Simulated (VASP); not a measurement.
Input of a VASP 6.6.1 run:

File INCAR:

```
PREC     = Accurate       # precision mode
ENCUT    = 520            # plane-wave cutoff, eV
EDIFF    = 1E-7           # SCF threshold, eV
ISMEAR   = -1             # smearing method
SIGMA    = 0.02           # smearing width, eV
LREAL    = False          # projectors in reciprocal space
LASPH    = True           # aspherical terms in the spheres
NELM     = 100            # most SCF steps
ALGO     = Fast           # electronic algorithm
ISIF     = 2              # what is computed and relaxed
LWAVE    = False          # write WAVECAR
LCHARG   = False          # write CHGCAR
GGA      = PE             # functional
NBANDS   = 13             # bands
```

KPOINTS

```
Automatic mesh
0
Gamma
  10 10 10
```

Contents of POSCAR:

```
Li2O
1.0
    0.0000000000      2.3371258263      2.2863684468
    2.3371258263      0.0000000000      2.2863684468
    2.3371258263      2.3371258263      0.0000000000
O Li
1 2
Direct
    0.0000000000      0.0000000000      0.0000000000
    0.2500000000      0.2500000000      0.2500000000
    0.7500000000      0.7500000000      0.7500000000
```

Potentials or basis: VASP PAW PBE potentials, release 64 (O, Li_sv).

Command:

```bash
$ cat potpaw_PBE.64/O/POTCAR potpaw_PBE.64/Li_sv/POTCAR > POTCAR
$ mpirun -np 1 vasp_std > vasp.out
```

Q: Estimate the band gap on the k mesh.

A: 4.86 eV, indirect (least direct gap 5.14 eV).

 A k mesh can miss the band edges.

Run time: the PBE single point behind this (3 atoms in its input) needed 94 s on one MPI rank of Intel Xeon Platinum 8375C (Ice Lake). The host was shared, so the time is rough.
